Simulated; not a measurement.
The calculation used DFT PBE, scalar-relativistic, plane waves, PAW. All cells share a 420 eV cutoff and Γ-centred k meshes spaced about 0.3 Å⁻¹ or finer (0.25 for metals, 2π included). No spin polarisation.

Relaxed structures of MgCd4S3, with energies over the first row. Coordination counts S atoms around Cd and Mg (those within 1.25 times the shortest such distance or 1.15 times the sum of covalent radii; the shortest distance is added where it is long for a bond; a slash parts the counts of unlike sites).

```tsv
#	form	sites	V (Å³/atom)	coordination	ΔE (meV/atom)
1	P-3m1	Mg 1a; Cd 2d, 2d; S 1b, 2d	23.5	Mg 6, Cd 3	0
2	P3m1	Mg 1b; Cd 1a, 1c, 1a, 1b; S 1a, 1b, 1c	25.8	Mg 4, Cd 1/3/3 from 4.0 Å/4	24
3	I4/mmm	Mg 2a; Cd 4e, 4e; S 4e, 2b	21.6	Mg 6, Cd 1/5	48
```

A further structure, relaxed alike:

```
CELL_PARAMETERS angstrom
1.87827 1.08442 14.20098
-1.87827 1.08442 14.20098
0.00000 -2.16884 14.20098
ATOMIC_POSITIONS crystal
Mg 0.50000 0.50000 0.50000
Cd 0.09213 0.09213 0.09213
Cd 0.90787 0.90787 0.90787
Cd 0.29422 0.29422 0.29422
Cd 0.70578 0.70578 0.70578
S 0.20123 0.20123 0.20123
S 0.79877 0.79877 0.79877
S 0.00000 0.00000 0.00000
```

Question: Place it among the others.

Answer: It is the highest, 93 meV/atom above row 1, with space group R-3m (No. 166) and 21.7 Å³/atom. Counting S atoms around Cd and Mg, this cell and row 1 both have Mg 6, Cd 3. Around Mg lie 6 S at 2.62 Å; Cd on its first site is surrounded by 3 S at 2.76 Å and 3 Cd at 3.13 Å; around Cd on its second site lie 3 S at 2.74 Å and 3 Cd at 3.13 Å; S on a site of symmetry 3m has 3 Mg at 2.62 Å and 3 Cd at 2.76 Å; 1 more site not described.

For metals, differences of a few meV/atom aren't resolved. With atoms moved at random, row 1 came back. Row 2, row 3 and the further cell had no clear such test and can be saddle points.

Wall time of the runs, where recorded: PBE cell relaxation (4 runs, 8 atoms), 93 s to 11 min each on one thread; PBE phonon run, 31 min on 3 threads. They ran on Intel Xeon Platinum 8259CL (Skylake/Cascade Lake). Launch command of the longest: `dft run input.yaml --threads 3 --pin off --max-ram 7680MiB --backend cpu --events-out ev --progress --plain --runs-dir out`. The times give a sense of scale, and aren't a controlled comparison. The hosts were shared, so the times are rough. The program was a development build.
